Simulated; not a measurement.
Computed with DFT PBE, scalar-relativistic, plane waves, PAW. Settings: cutoff 420 eV, Γ-centred meshes spaced at most about 0.3 Å⁻¹, and about 0.25 Å⁻¹ or finer for metals (2π included), Gaussian smearing. No spin polarisation.

All energies are static (0 K, no zero-point motion).

Two relaxed structures of BiSe4:

A.

```yaml
crystal:
  lattice:
    - [6.02968, 0.00000, 0.00000]
    - [0.00000, 6.02968, 0.00000]
    - [0.00000, 0.00000, 7.82034]
  atoms:
    - { symbol: Bi, position: [0.00000, 0.00000, 0.75000] }
    - { symbol: Bi, position: [0.00000, 0.00000, 0.25000] }
    - { symbol: Se, position: [0.14717, 0.63026, 0.50000] }
    - { symbol: Se, position: [0.63026, 0.85283, 0.50000] }
    - { symbol: Se, position: [0.14717, 0.36974, 0.00000] }
    - { symbol: Se, position: [0.63026, 0.14717, 0.00000] }
    - { symbol: Se, position: [0.85283, 0.36974, 0.50000] }
    - { symbol: Se, position: [0.36974, 0.85283, 0.00000] }
    - { symbol: Se, position: [0.85283, 0.63026, 0.00000] }
    - { symbol: Se, position: [0.36974, 0.14717, 0.50000] }
```

B.

```yaml
crystal:
  lattice:
    - [2.07209, 1.19632, 19.19730]
    - [-2.07209, 1.19632, 19.19730]
    - [0.00000, -2.39265, 19.19730]
  atoms:
    - { symbol: Bi, position: [0.29920, 0.29920, 0.29920] }
    - { symbol: Bi, position: [0.70080, 0.70080, 0.70080] }
    - { symbol: Se, position: [0.60498, 0.60498, 0.60498] }
    - { symbol: Se, position: [0.39502, 0.39502, 0.39502] }
    - { symbol: Se, position: [0.00000, 0.00000, 0.00000] }
    - { symbol: Se, position: [0.80475, 0.80475, 0.80475] }
    - { symbol: Se, position: [0.50000, 0.50000, 0.50000] }
    - { symbol: Se, position: [0.19525, 0.19525, 0.19525] }
    - { symbol: Se, position: [0.88236, 0.88236, 0.88236] }
    - { symbol: Se, position: [0.11764, 0.11764, 0.11764] }
```

Question: Which form is favoured at zero pressure, and by what margin per atom?

Answer: A is lower, by 31 meV/atom. A has space group P4/mcc (No. 124), 28.4 Å³/atom and no gap on its mesh; B has space group R-3m (No. 166), 28.6 Å³/atom and no gap. Counting Se atoms around Bi (those within 1.25 times the shortest such distance or 1.15 times the sum of covalent radii, 1.27 where that leaves under three), A has Bi 8 and B has Bi 6. A holds Se–Se pairs (shortest 2.37 Å); in B the shortest Se–Se distance is 2.67 Å, near bonding range too. In A, around Bi lie 8 Se at 3.10 Å; around Se lie 1 Se at 2.37 Å and 2 Bi at 3.10 Å. In B, Bi has 3 Se at 2.87 Å and 3 Se at 3.10 Å; Se on a site of symmetry 3m is surrounded by 3 Bi at 2.87 Å; Se on a site of symmetry -3m has 6 Bi at 3.10 Å; 3 more sites not described. Both come from invented guesses.

No dispersion correction is applied, so the spacing and binding between layers, chains or molecules are poorly described (R-3m), and this can change margins and order among such cells. Spin–orbit coupling, which can matter for Bi, is left out. Cells relaxed within their symmetry can be saddle points.
